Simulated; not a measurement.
**Is this KBe₃ structure a true minimum?**

All numbers below come from DFT PBE, scalar-relativistic, plane waves, PAW. Plane waves to 420 eV, a k mesh through Γ of 6×6×12 on the computed 8-atom cell and Gaussian smearing (0.10 eV); no spin polarisation.

The cell below (8 atoms, P6_3/mmc (No. 194)) is relaxed within its symmetry. It is a trial structure, and others of KBe₃ can lie lower.

```
CELL_PARAMETERS angstrom
7.31001 0.00000 0.00000
-3.65500 6.33065 0.00000
0.00000 0.00000 3.46554
ATOMIC_POSITIONS crystal
K 0.33333 0.66667 0.25000
K 0.66667 0.33333 0.75000
Be 0.90378 0.80756 0.25000
Be 0.09622 0.90378 0.75000
Be 0.19244 0.09622 0.25000
Be 0.09622 0.19244 0.75000
Be 0.90378 0.09622 0.25000
Be 0.80756 0.90378 0.75000
```

For the test it was strained at random by about 1.5 %, the atoms were moved at random (σ = 0.05 Å), and all was relaxed without symmetry on a coarse k mesh with 0.1 eV smearing.

The k mesh leaves about 4 meV/atom of noise in metals.

Question: Is the structure stable against such a distortion?

Answer: It returns to P6_3/mmc (No. 194), within 1 meV/atom of the start's energy. No instability shows in this cell, though one random start can't exclude a very soft mode.

Cost: 3 runs of about 2.8 core-minutes in all, on Intel Xeon 6975P-C (Granite Rapids) (shared hosts).